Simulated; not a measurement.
**Two states of TiO**

```
CELL_PARAMETERS angstrom
2.27038 2.27038 0.00000
-2.27038 2.27038 0.00000
0.00000 0.00000 4.54075
ATOMIC_POSITIONS crystal
Ti 0.00000 0.00000 0.00000
Ti 0.50000 0.50000 0.50000
O 0.00000 0.00000 0.50000
O 0.50000 0.50000 0.00000
```

Single point with r2SCAN. Cutoff 500 eV, PAW datasets, 6×6×4 (shifted by 0, 0, 0.5 steps) k mesh, fermi-dirac filling (width 0.1 eV).

State A: Ti1 up, Ti2 up (collinear spin). State B: Ti1 up, Ti2 down (collinear spin).

Task: Compare the two self-consistent states.

Result: State B is lower by 74.9 meV an atom at zero smearing.

| state | free energy (meV/atom) | largest moment in a small sphere (μB) | net moment (μB/cell) | gap on mesh (eV) | pressure (GPa) | largest force (eV/Å) |
| --- | --- | --- | --- | --- | --- | --- |
| A | 74.9 | 0.74 | 2.06 | metal | -26.2 | 0.00 |
| B | 0.0 | 1.11 | 0.00 | metal | -22.5 | 0.00 |

Origin: a known structure type with other elements, at an estimated volume, so it need not be a known compound. Caveats: the k mesh is coarse if the cell is a metal; atoms or cell far from equilibrium.

Of two timed runs behind this (inputs of 4 atoms), the shorter needed 50 s of wall time and the longer 93 s, on one thread (processor not recorded). The program was a development build.
